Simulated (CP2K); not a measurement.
Here is a CP2K 2026.2 calculation.

tap_scf.inp

```
&GLOBAL
  PROJECT tap_scf
  RUN_TYPE ENERGY_FORCE
  PRINT_LEVEL LOW
&END GLOBAL
&FORCE_EVAL
  METHOD QS
  STRESS_TENSOR ANALYTICAL
  &DFT
    BASIS_SET_FILE_NAME BASIS_MOLOPT
    POTENTIAL_FILE_NAME GTH_POTENTIALS
    &MGRID
      CUTOFF 450
      REL_CUTOFF 60
      NGRIDS 4
    &END MGRID
    &QS
      METHOD GPW
      EPS_DEFAULT 1.0E-9
    &END QS
    &KPOINTS
      SCHEME MONKHORST-PACK 8 8 8
      GAMMA_CENTERED T
      SYMMETRY T
      SYMMETRY_BACKEND SPGLIB
    &END KPOINTS
    &SCF
      SCF_GUESS ATOMIC
      EPS_SCF 1.0E-6
      MAX_SCF 100
      ADDED_MOS 13
      CHOLESKY OFF
      EPS_EIGVAL 1.0E-7
      &DIAGONALIZATION ON
        ALGORITHM STANDARD
      &END DIAGONALIZATION
      &MIXING ON
        METHOD BROYDEN_MIXING
        ALPHA 0.4
        BETA 1.5
        NBUFFER 8
      &END MIXING
      &SMEAR ON
        METHOD FERMI_DIRAC
        ELECTRONIC_TEMPERATURE [K] 580.226
      &END SMEAR
    &END SCF
    &XC
      &XC_FUNCTIONAL PBE
      &END XC_FUNCTIONAL
    &END XC
    &PRINT
      &KPOINTS ON
      &END KPOINTS
      &MULLIKEN ON
      &END MULLIKEN
      &MO ON
        ENERGIES T
        OCCUPATION_NUMBERS T
        &EACH
          QS_SCF 0
        &END EACH
        ADD_LAST NUMERIC
      &END MO
      &LOWDIN ON
      &END LOWDIN
      &HIRSHFELD ON
        SHAPE_FUNCTION DENSITY
      &END HIRSHFELD
      &E_DENSITY_CUBE ON
        STRIDE 1
      &END E_DENSITY_CUBE
      &V_HARTREE_CUBE ON
        STRIDE 1
      &END V_HARTREE_CUBE
      &ELF_CUBE ON
        STRIDE 1
      &END ELF_CUBE
    &END PRINT
  &END DFT
  &SUBSYS
    &CELL
      ABC 3.9410313607 3.9410313607 3.9410313606
      ALPHA_BETA_GAMMA 60.0000000001 60.0000000004 60.0000000008
      PERIODIC XYZ
    &END CELL
    &COORD
      Ta  0.0000000000 0.0000000000 0.0000000000
      P   5.9115470410 3.4130332755 2.4133789735
    &END COORD
    &KIND Ta
      BASIS_SET DZVP-MOLOPT-SR-GTH-q13
      POTENTIAL GTH-PBE-q13
    &END KIND
    &KIND P
      BASIS_SET DZVP-MOLOPT-SR-GTH-q5
      POTENTIAL GTH-PBE-q5
    &END KIND
    &PRINT
      &ATOMIC_COORDINATES ON
      &END ATOMIC_COORDINATES
      &CELL ON
      &END CELL
    &END PRINT
  &END SUBSYS
  &PRINT
    &FORCES ON
    &END FORCES
    &STRESS_TENSOR ON
    &END STRESS_TENSOR
  &END PRINT
&END FORCE_EVAL
```

Potentials or basis: GTH_POTENTIALS Ta GTH-PBE-q13, P GTH-PBE-q5; DZVP-MOLOPT-SR-GTH basis.

The run is started by

```console
$ OMP_NUM_THREADS=1 cp2k.psmp -i tap_scf.inp -o tap_scf.out
```

Problem. What does it give for the band gap on the k mesh?

Solution. None (metal or under the smearing width).

Problem. What does it give for the Mulliken charges?

Solution. Ta +0.14; P -0.14 e.

Problem. Estimate the pressure.

Solution. -0.4 GPa.

Caveat: the basis of atomic orbitals isn't converged, which shifts pressures, moduli and gaps. Spin-orbit coupling is left out, which matters for the levels of Ta.

The PBE single point behind this (2 atoms in its input) took 26 s of wall time on one thread of Arm Neoverse V2. The host was shared, so the time is rough.
